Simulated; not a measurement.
# KCl: a single-point run

The task is a single-point run on KCl. The structure is shown as the input types it.

Computed with an electronic-structure code (density functional or hybrid calculation with the settings of its input, plane waves (as first typed), unless a step's input says otherwise).

5 further runs of the same task are left out: 1 for a known fault of the program, 4 that didn't finish.

**1. The starting structure**

It takes space group Fm-3m (No. 225, cubic). Conventional cell: a = 6.290 Å, b = 6.290 Å, c = 6.290 Å, α = 90.00°, β = 90.00°, γ = 90.00°. K (site symmetry m-3m) has 6 Cl at 3.14 Å as nearest neighbours. Cl (site symmetry m-3m) has 6 K at 3.14 Å as nearest neighbours.

Structure file:

```
K Cl
1.0
     0.00000    3.14485    3.14485
     3.14485    0.00000    3.14485
     3.14485    3.14485    0.00000
K Cl
1 1
Direct
  0.00000 0.00000 0.00000
  0.50000 0.50000 0.50000
```

**2. The calculation**

input.yaml reads:

```yaml
crystal:
  lattice:
    - [0.0, 3.1448483221, 3.1448483221]
    - [3.1448483221, 0.0, 3.1448483221]
    - [3.1448483221, 3.1448483221, 0.0]
  atoms:
    - { symbol: K, position: [0.0, 0.0, 0.0] }
    - { symbol: Cl, position: [0.5, 0.5, 0.5] }
kpoints:
  mp_grid: { grid: [2, 4, 6] }
hamiltonian:
  xc: pbesol
scf:
  occupations: { method: fixed }
  n_extra_bands: 4
output:
  forces: true
  stress: true
  eigenvalues: true
```

Command:

```sh
dft run input.yaml --threads 4 --pin off --max-ram 3686MiB --backend cpu --events-out ev --progress --plain --runs-dir out
```

Q: Will this input give a usable result? If not, why, and what should change?

The program finished normally, with warnings (symmetry narrowed by mesh). Its log warns: «crystal.symmetry: narrowed to the stabiliser of the k-point mesh — unitary ops 48 → 4; excluded 44 operations that carry a point of the 2×4×6 mesh (shift [0, 0 ...»

In the input, kpoints.mp_grid.grid is [2, 4, 6]. The mesh has lower symmetry than the crystal, so equivalent directions are sampled differently.

To check: set kpoints.mp_grid.grid to [6, 6, 6].

Time and hardware: of two timed runs behind this (inputs of 2 atoms), the shorter took 0.51 s of wall time and the longer 0.52 s, on 4 threads (processor not recorded). For example: PBEsol single point, 0.52 s. The program was a development build.
